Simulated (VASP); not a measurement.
# AlP (P6_3mc) in VASP: band structure with PBEsol

Aim: the band structure of AlP with PBEsol.

Program: VASP 6.6.1. These are calculated values, not measurements. Logs are shortened: lines on timing, memory, paths and dates and some standing lists are left out, and cuts for length are marked.

## 1. The structure

It takes space group P6_3mc (No. 186, hexagonal). The conventional cell has a = 3.862 Å, b = 3.862 Å, c = 6.339 Å, α = 90.00°, β = 90.00°, γ = 120.00°. Al (site symmetry 3m) is surrounded by 4 P at 2.37 to 2.38 Å. Around P (site symmetry 3m) lie 4 Al at 2.37 to 2.38 Å.

The cell was built by a generator and needn't be a form met in nature.

## 2. Band structure, PBEsol

Input file POSCAR:

```
AlP                                     
1.0
    3.8620412511      0.0000000000      0.0000000000
   -1.9310206256      3.3446258293      0.0000000000
    0.0000000000      0.0000000000      6.3386214077
  Al              P             
     2     2
Direct
     0.3333333300000021    0.6666666699999979    0.0010832036365815
     0.6666666699999979    0.3333333300000021    0.5010832036365817
     0.3333333300000021    0.6666666699999979    0.3759167963634208
     0.6666666699999979    0.3333333300000021    0.8759167963634208
```

Input file INCAR.step1:

```
SYSTEM = AlP
PREC     = Accurate       ! precision mode
ENCUT    = 700            ! plane-wave cutoff, eV
EDIFF    = 1E-6           ! SCF threshold, eV
ISMEAR   = 0              ! smearing method
SIGMA    = 0.02           ! smearing width, eV
LREAL    = .False.        ! projectors in reciprocal space
LASPH    = .True.         ! aspherical terms in the spheres
NELM     = 80             ! most SCF steps
ALGO     = Fast           ! electronic algorithm
ISIF     = 2              ! what is computed and relaxed
LWAVE    = .False.        ! write WAVECAR
LCHARG   = .True.         ! write CHGCAR
GGA      = PS             ! functional
```

Input file KPOINTS.step1:

```
Automatic mesh
0
Gamma
  8 8 4
  0 0 0
```

Input file INCAR.step2:

```
SYSTEM = AlP
PREC     = Accurate       ! precision mode
ENCUT    = 700            ! plane-wave cutoff, eV
EDIFF    = 1E-6           ! SCF threshold, eV
ISMEAR   = 0              ! smearing method
SIGMA    = 0.05           ! smearing width, eV
LREAL    = .False.        ! projectors in reciprocal space
LASPH    = .True.         ! aspherical terms in the spheres
NELM     = 80             ! most SCF steps
ALGO     = Fast           ! electronic algorithm
ISIF     = 2              ! what is computed and relaxed
LWAVE    = .False.        ! write WAVECAR
LCHARG   = .False.        ! write CHGCAR
GGA      = PS             ! functional
ICHARG   = 11             ! starting density
```

Input file KPOINTS.step2:

```
path GMKGALHA,LM,KH
15
line-mode
reciprocal
 0.0000000000  0.0000000000  0.0000000000  G
 0.5000000000  0.0000000000  0.0000000000  M

 0.5000000000  0.0000000000  0.0000000000  M
 0.3333333333  0.3333333333  0.0000000000  K

 0.3333333333  0.3333333333  0.0000000000  K
 0.0000000000  0.0000000000  0.0000000000  G

 0.0000000000  0.0000000000  0.0000000000  G
 0.0000000000  0.0000000000  0.5000000000  A

 0.0000000000  0.0000000000  0.5000000000  A
 0.5000000000  0.0000000000  0.5000000000  L

 0.5000000000  0.0000000000  0.5000000000  L
 0.3333333333  0.3333333333  0.5000000000  H

 0.3333333333  0.3333333333  0.5000000000  H
 0.0000000000  0.0000000000  0.5000000000  A

 0.5000000000  0.0000000000  0.5000000000  L
 0.5000000000  0.0000000000  0.0000000000  M

 0.3333333333  0.3333333333  0.0000000000  K
 0.3333333333  0.3333333333  0.5000000000  H
```

Potentials or basis: VASP PAW PBE potentials, release 64 (Al, P).

Command:

```sh
> cat potpaw_PBE.64/Al/POTCAR potpaw_PBE.64/P/POTCAR > POTCAR
> cp INCAR.step1 INCAR
> cp KPOINTS.step1 KPOINTS
> mpirun -np 1 vasp_std > vasp.out
> cp INCAR.step2 INCAR
> cp KPOINTS.step2 KPOINTS
> mpirun -np 1 vasp_std > vasp.out
```

OUTCAR:

```text
SYSTEM = AlP
   PREC = Accurate
   ENCUT = 700
   EDIFF = 1E-6
   ISMEAR = 0
   LREAL = .False.
   LASPH = .True.
   NELM = 80
   ISIF = 2
   GGA = PS
   ICHARG = 11

 ion  position               nearest neighbor table
   1  0.333  0.667  0.001-   4 2.37   4 2.37   4 2.37   3 2.38
   2  0.667  0.333  0.501-   3 2.37   3 2.37   3 2.37   4 2.38
   3  0.333  0.667  0.376-   2 2.37   2 2.37   2 2.37   1 2.38
   4  0.667  0.333  0.876-   1 2.37   1 2.37   1 2.37   2 2.38

  LATTYP: Found a hexagonal cell.
 ALAT       =     3.8620412511
 C/A-ratio  =     1.6412619637

  Lattice vectors:

 A1 = (   3.8620412511,   0.0000000000,   0.0000000000)
 A2 = (  -1.9310206256,   3.3446258293,   0.0000000000)
 A3 = (   0.0000000000,   0.0000000000,   6.3386214077)

Analysis of symmetry for initial positions (statically):
=====================================================================
 Subroutine PRICEL returns:
 Original cell was already a primitive cell.

 Routine SETGRP: Setting up the symmetry group for a
 hexagonal supercell.

 Subroutine GETGRP returns: Found 12 space group operations
 (whereof  6 operations were pure point group operations)
 out of a pool of 24 trial point group operations.

The static configuration has the point symmetry C_3v.
 The point group associated with its full space group is C_6v.

Analysis of symmetry for dynamics (positions and initial velocities):
=====================================================================
 Subroutine PRICEL returns:
 Original cell was already a primitive cell.

 Routine SETGRP: Setting up the symmetry group for a
 hexagonal supercell.

 Subroutine GETGRP returns: Found 12 space group operations
 (whereof  6 operations were pure point group operations)
 out of a pool of 24 trial point group operations.

The dynamic configuration has the point symmetry C_3v.
 The point group associated with its full space group is C_6v.

 Subroutine INISYM returns: Found 12 space group operations
 (whereof  6 operations are pure point group operations),
 and found     1 'primitive' translations

----------------------------------------------------------------------------------------

                                     Primitive cell

  volume of cell :      81.8765

  direct lattice vectors                    reciprocal lattice vectors
     3.862041251  0.000000000  0.000000000     0.258930430  0.149493553  0.000000000
    -1.931020626  3.344625829  0.000000000     0.000000000  0.298987107  0.000000000
     0.000000000  0.000000000  6.338621408     0.000000000  0.000000000  0.157763011

  length of vectors
     3.862041251  3.862041247  6.338621408     0.298987106  0.298987107  0.157763011

  position of ions in fractional coordinates (direct lattice)
     0.333333330  0.666666670  0.001083204
     0.666666670  0.333333330  0.501083204
     0.333333330  0.666666670  0.375916796
     0.666666670  0.333333330  0.875916796

  ion indices of the primitive-cell ions
   primitive index   ion index
                 1           1
                 2           2
                 3           3
                 4           4

----------------------------------------------------------------------------------------

 KPOINTS: path GMKGALHA,LM,KH

Interpolating k-points between supplied coordinates.

 Line segments in fractional coordinates (reciprocal lattice):
    0.000000  0.000000  0.000000  ...  0.500000  0.000000  0.000000
    0.500000  0.000000  0.000000  ...  0.333333  0.333333  0.000000
    0.333333  0.333333  0.000000  ...  0.000000  0.000000  0.000000
    0.000000  0.000000  0.000000  ...  0.000000  0.000000  0.500000
    0.000000  0.000000  0.500000  ...  0.500000  0.000000  0.500000
    0.500000  0.000000  0.500000  ...  0.333333  0.333333  0.500000
    0.333333  0.333333  0.500000  ...  0.000000  0.000000  0.500000
    0.500000  0.000000  0.500000  ...  0.500000  0.000000  0.000000
    0.333333  0.333333  0.000000  ...  0.333333  0.333333  0.500000

 Generated    15 points on each line segment, for a total of    135 k-points:

 Following reciprocal coordinates:
            Coordinates               Weight
  0.000000  0.000000  0.000000      0.007407
  0.035714  0.000000  0.000000      0.007407
  0.071429  0.000000  0.000000      0.007407
  0.107143  0.000000  0.000000      0.007407
  0.142857  0.000000  0.000000      0.007407
  0.178571  0.000000  0.000000      0.007407
[... 16 lines left out ...]
  0.416667  0.166667  0.000000      0.007407
  0.404762  0.190476  0.000000      0.007407
 [... further k-points ...]
   k-points           NKPTS =    135   k-points in BZ     NKDIM =    135   number of bands    NBANDS=     12
   number of dos      NEDOS =    301   number of ions     NIONS =      4
   total plane-waves  NPLWV =  72576
   dimension x,y,z NGX =    36 NGY =   36 NGZ =   56
   dimension x,y,z NGXF=    72 NGYF=   72 NGZF=  112
   ions per type =               2   2
   NGX,Y,Z   is equivalent  to a cutoff of  15.50, 15.50, 14.69 a.u.
   NGXF,Y,Z  is equivalent  to a cutoff of  30.99, 30.99, 29.37 a.u.
 SYSTEM =  AlP
   PREC   = accura    normal or accurate (medium, high low for compatibility)
   ISTART =      0    job   : 0-new  1-cont  2-samecut
   ICHARG =     11    charge: 1-file 2-atom 10-const
   ISPIN  =      1    spin polarized calculation?
   LNONCOLLINEAR =      F non collinear calculations
   LSORBIT =      F    spin-orbit coupling
   LASPH  =      T    aspherical Exc in radial PAW
   ENCUT  =  700.0 eV  51.45 Ry    7.17 a.u.   8.33  8.33 13.67*2*pi/ulx,y,z
   NELM   =     80;   NELMIN=  2; NELMDL=  0     # of ELM steps
   EDIFF  = 0.1E-05   stopping-criterion for ELM
   LREAL  =      F    real-space projection
   EDIFFG = 0.1E-04   stopping-criterion for IOM
   NSW    =      0    number of steps for IOM
   IBRION =     -1    ionic relax: 0-MD 1-quasi-New 2-CG
   NFREE  =      0    steps in history (QN), initial steepest desc. (CG)
   ISIF   =      2    stress and relaxation
   ISYM   =      2    0-nonsym 1-usesym 2-fastsym
   POTIM  = 0.5000    time-step for ionic-motion
   TEBEG  =    0.0;   TEEND  =   0.0 temperature during run
   PSTRESS=    0.0 pullay stress
   NELECT =      16.0000    total number of electrons
   NUPDOWN=      -1.0000    fix difference up-down
   EMIN   =  10.00;   EMAX   =-10.00  energy-range for DOS
   EFERMI =   0.00;   METHOD = LEGACY
   ISMEAR =     0;   SIGMA  =   0.05  broadening in eV -4-tet -1-fermi 0-gaus
   EFERMI_NEDOS =   21; number of points for ismear=-14 and -15
   IALGO  =     68    algorithm
   IMIX   =      4    mixing-type and parameters
     AMIX     =   0.40;   BMIX     =  1.00
     AMIX_MAG =   1.60;   BMIX_MAG =  1.00
  volume/ion in A,a.u.               =      20.47       138.13
  Fermi-wavevector in a.u.,A,eV,Ry     =   0.950010  1.795260 12.279529  0.902520
  Thomas-Fermi vector in A             =   2.078347
   LORBIT       =      0    0 simple, 1 ext, 2 COOP (PROOUT), +10 PAW based schemes
   GGA     = PS    functional components
   LHFCALC =     F    Hartree Fock is set to
   AEXX    =    0.0000 exact exchange contribution
   IVDW    =     0    specifies the selected vdW correction
   LEPSILON=     F    determine dielectric tensor
   LRPA    =     F    only Hartree local field effects (RPA)
 non-spin polarized calculation
 RMM-DIIS sequential band-by-band and
 Gauss-broadening in eV      SIGMA  =   0.05
  energy-cutoff  :      700.00
  volume of cell :       81.88
 maximum number of plane-waves:      3478
 NGX is ok and might be reduce to    36

 number of electron      16.0000001 magnetization

 Free energy of the ion-electron system (eV)
  ---------------------------------------------------
  ext. energy  EPLUGINS =         0.00000000
  ---------------------------------------------------
  free energy    TOTEN  =       -20.90715264 eV

  energy without entropy =      -20.90715264  energy(sigma->0) =      -20.90715264

 E-fermi :   4.8529     XC(G=0):  -9.3348

 val. band max:        4.5822025537   @ k =   0.0000   0.0000   0.0000
 cond. band min:       6.4061405750   @ k =   0.5000   0.0000   0.0000
 fundamental gap:      1.8239380212
 Fermi energy:         4.8528840825

 k-point     1 :       0.0000    0.0000    0.0000
  band No.  band energies     occupation
      1      -7.0249      2.00000
      2      -5.3374      2.00000
      3      -1.0882      2.00000
      4       3.6468      2.00000
      5       3.6468      2.00000
      6       4.4671      2.00000
      7       4.5822      2.00000
      8       4.5822      2.00000
      9       6.9104      0.00000
     10       7.7581      0.00000
     11       8.7681      0.00000
     12       8.7735      0.00000

 k-point     2 :       0.0357    0.0000    0.0000
  band No.  band energies     occupation
      1      -7.0123      2.00000
      2      -5.3277      2.00000
      3      -1.0768      2.00000
      4       3.5374      2.00000
      5       3.6213      2.00000
      6       4.4473      2.00000
      7       4.4948      2.00000
      8       4.5719      2.00000
      9       7.0095      0.00000
     10       7.8312      0.00000
     11       8.7379      0.00000
     12       8.8089      0.00000

 k-point     3 :       0.0714    0.0000    0.0000
  band No.  band energies     occupation
      1      -6.9745      2.00000
      2      -5.2990      2.00000
      3      -1.0428      2.00000
      4       3.2490      2.00000
      5       3.5490      2.00000
      6       4.2214      2.00000
      7       4.4274      2.00000
      8       4.5404      2.00000
      9       7.2535      0.00000
     10       8.0115      0.00000
     11       8.6718      0.00000
     12       8.8971      0.00000
[... 286 lines left out ...]
 k-point    23 :       0.4167    0.1667    0.0000
  band No.  band energies     occupation
      1      -5.2342      2.00000
      2      -4.6814      2.00000
      3      -0.6147      2.00000
      4       0.1127      2.00000
      5       1.0246      2.00000
      6       1.6119      2.00000
      7       2.4093      2.00000
      8       2.8238      2.00000
      9       7.2331      0.00000
     10       8.0402      0.00000
     11       9.6689      0.00000
     12       9.9043      0.00000

 k-point    24 :       0.4048    0.1905    0.0000
  band No.  band energies     occupation
      1      -5.1891      2.00000
      2      -4.6871      2.00000
      3      -0.5489      2.00000
      4       0.1176      2.00000
      5       0.9456      2.00000
      6       1.5669      2.00000
      7       2.3725      2.00000
      8       2.6523      2.00000
      9       7.0945      0.00000
     10       8.4322      0.00000
     11       9.9858      0.00000
     12      10.0249      0.00000

 [... further k-points ...]

------------------------ aborting loop because EDIFF is reached ----------------------------------------

  FORCE on cell =-STRESS in cart. coord.  units (eV):
  Direction    XX          YY          ZZ          XY          YZ          ZX
  --------------------------------------------------------------------------------------
  -------------------------------------------------------------------------------------
  Total        2.2572513      2.2572513      0.7781027     -0.0000000      0.0000000      0.0000000
  in kB       44.1703904     44.1703903     15.2260856     -0.0000000      0.0000000      0.0000000
  external PRESSURE =      34.5222888 kB  Pullay stress =       0.0000000 kB

 VOLUME and BASIS-vectors are now :
 -----------------------------------------------------------------------------
  energy-cutoff  :      700.00
  volume of cell :       81.88
      direct lattice vectors                 reciprocal lattice vectors
     3.862041251  0.000000000  0.000000000     0.258930430  0.149493553  0.000000000
    -1.931020626  3.344625829  0.000000000     0.000000000  0.298987107  0.000000000
     0.000000000  0.000000000  6.338621408     0.000000000  0.000000000  0.157763011

 POSITION                                       TOTAL-FORCE (eV/Angst)
 -----------------------------------------------------------------------------------
     -0.00000      2.22975      0.00687         0.000000      0.000000     -0.024008
      1.93102      1.11488      3.17618        -0.000000     -0.000000     -0.024008
     -0.00000      2.22975      2.38279         0.000000     -0.000000      0.024008
      1.93102      1.11488      5.55210        -0.000000      0.000000      0.024008
 -----------------------------------------------------------------------------------
    total drift:                               -0.000004      0.000002     -0.032274

  FREE ENERGIE OF THE ION-ELECTRON SYSTEM (eV)
  ---------------------------------------------------
  free  energy   TOTEN  =       -20.9071526410 eV

  energy  without entropy=      -20.9071526410  energy(sigma->0) =      -20.90715264
```

Run time: 78 s. Hardware: 1 thread of Intel Xeon 6975P-C (Granite Rapids), shared host; peak memory 0.36 GiB.

What came out:

* Band gap on the k mesh: 1.82 eV, indirect (least direct gap 2.33 eV)
* Band gap along the path: 1.82 eV, indirect (least direct gap 2.33 eV)

Levels at the corners of the path, in eV from the valence-band top:
| point | band 5 | band 6 | band 7 | band 8 | band 9 | band 10 | band 11 | band 12 |
| --- | --- | --- | --- | --- | --- | --- | --- | --- |
| Γ | -0.94 | -0.12 | 0.00 | 0.00 | 2.33 | 3.18 | 4.19 | 4.19 |
| M | -3.56 | -2.20 | -2.08 | -0.86 | 1.82 | 3.28 | 3.92 | 4.66 |
| M | -3.56 | -2.20 | -2.08 | -0.86 | 1.82 | 3.28 | 3.92 | 4.66 |
| K | -4.17 | -2.64 | -2.64 | -2.47 | 2.09 | 6.08 | 6.10 | 6.24 |
| K | -4.17 | -2.64 | -2.64 | -2.47 | 2.09 | 6.08 | 6.09 | 6.14 |
| Γ | -0.94 | -0.12 | 0.00 | 0.00 | 2.33 | 3.18 | 4.19 | 4.19 |
| Γ | -0.94 | -0.12 | 0.00 | 0.00 | 2.33 | 3.18 | 4.19 | 4.19 |
| A | -0.51 | -0.51 | -0.51 | -0.51 | 3.15 | 3.15 | 4.70 | 4.70 |
| A | -0.51 | -0.51 | -0.51 | -0.51 | 3.15 | 3.15 | 4.70 | 4.70 |
| L | -1.67 | -1.67 | -1.65 | -1.65 | 2.20 | 2.20 | 3.19 | 3.19 |
| L | -1.67 | -1.67 | -1.65 | -1.65 | 2.20 | 2.20 | 3.19 | 3.19 |
| H | -3.51 | -3.51 | -1.24 | -1.24 | 3.02 | 3.02 | 4.60 | 4.60 |
| H | -3.51 | -3.51 | -1.24 | -1.24 | 3.02 | 3.02 | 4.60 | 4.60 |
| A | -0.51 | -0.51 | -0.51 | -0.51 | 3.15 | 3.15 | 4.70 | 4.70 |
| L | -1.67 | -1.67 | -1.65 | -1.65 | 2.20 | 2.20 | 3.19 | 3.19 |
| M | -3.56 | -2.20 | -2.08 | -0.86 | 1.82 | 3.28 | 3.92 | 4.66 |
| K | -4.17 | -2.64 | -2.64 | -2.47 | 2.09 | 6.08 | 6.09 | 6.21 |
| H | -3.51 | -3.51 | -1.24 | -1.24 | 3.02 | 3.02 | 4.60 | 4.60 |

Caveat: the log is that of the step along the path at fixed density, whose energy, stress, charges and moments have no meaning; the PAW data sets were made with another functional, which shifts forces and pressure a little.
